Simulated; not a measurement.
The calculation used DFT PBE, scalar-relativistic, plane waves, PAW. All cells share a 420 eV cutoff and Γ-centred k meshes spaced about 0.3 Å⁻¹ or finer (0.25 for metals, 2π included). No spin polarisation.

All energies are static (0 K, no zero-point motion).

Compare these two cells of Zn2SbO4, each relaxed at this level.

A.

```
Zn Sb O
1.0
     5.25790    0.00000    0.00000
     0.00000    9.86008    0.00000
     0.00000    0.00000    3.40617
Zn Sb O
4 2 8
Direct
  0.98019 0.67450 0.50000
  0.01981 0.32550 0.50000
  0.51981 0.17450 0.50000
  0.48019 0.82550 0.50000
  0.50000 0.50000 0.00000
  0.00000 0.00000 0.00000
  0.18458 0.37212 0.00000
  0.81542 0.62788 0.00000
  0.35317 0.61798 0.50000
  0.64683 0.38202 0.50000
  0.31542 0.87212 0.00000
  0.68458 0.12788 0.00000
  0.85317 0.88202 0.50000
  0.14683 0.11798 0.50000
```

B.

```
Zn Sb O
1.0
    -3.08117    3.23988    4.43939
     3.08117   -3.23988    4.43939
     3.08117    3.23988   -4.43939
Zn Sb O
4 2 8
Direct
  0.10868 0.35868 0.75000
  0.89132 0.64132 0.25000
  0.50000 0.00000 0.00000
  0.50000 0.50000 0.50000
  0.00000 0.00000 0.00000
  0.50000 0.00000 0.50000
  0.24966 0.76606 0.01640
  0.24966 0.23325 0.48360
  0.25754 0.23812 0.01942
  0.71869 0.23812 0.48058
  0.75034 0.23394 0.98360
  0.74246 0.76188 0.98058
  0.75034 0.76675 0.51640
  0.28131 0.76188 0.51942
```

Question: Which form is favoured at zero pressure, and by what margin per atom?

Answer: They are level within the accuracy (4 meV/atom apart, with A the lower in these runs). A has space group Pbam (No. 55), 12.6 Å³/atom and no gap on its mesh; B has space group Imma (No. 74), 12.7 Å³/atom and no gap. Counting O atoms around Sb and Zn (those within 1.25 times the shortest such distance or 1.15 times the sum of covalent radii, 1.27 where that leaves under three; a slash parts the counts of unlike sites), A has Zn 4, Sb 6 and B has Zn 4/6, Sb 6. Both come from trial cells of a structure search.

The k mesh leaves some 4 meV/atom of noise in the energy of each metallic cell. Spin–orbit coupling, which can matter for Sb, is left out. With atoms moved at random, A came back. B had no clear such test and can be a saddle point.

Cost: of two of the runs behind this (PBE cell relaxation; inputs of 14 atoms), the shorter took 9.3 min of wall time and the longer 9.4 min, on one thread of Intel Xeon Platinum 8488C (Sapphire Rapids). Launch command: `dft run input.yaml --threads 1 --pin off --max-ram 2560MiB --backend cpu --events-out ev --progress --plain --runs-dir out`. The hosts were shared, so the times are rough. The program was a development build.
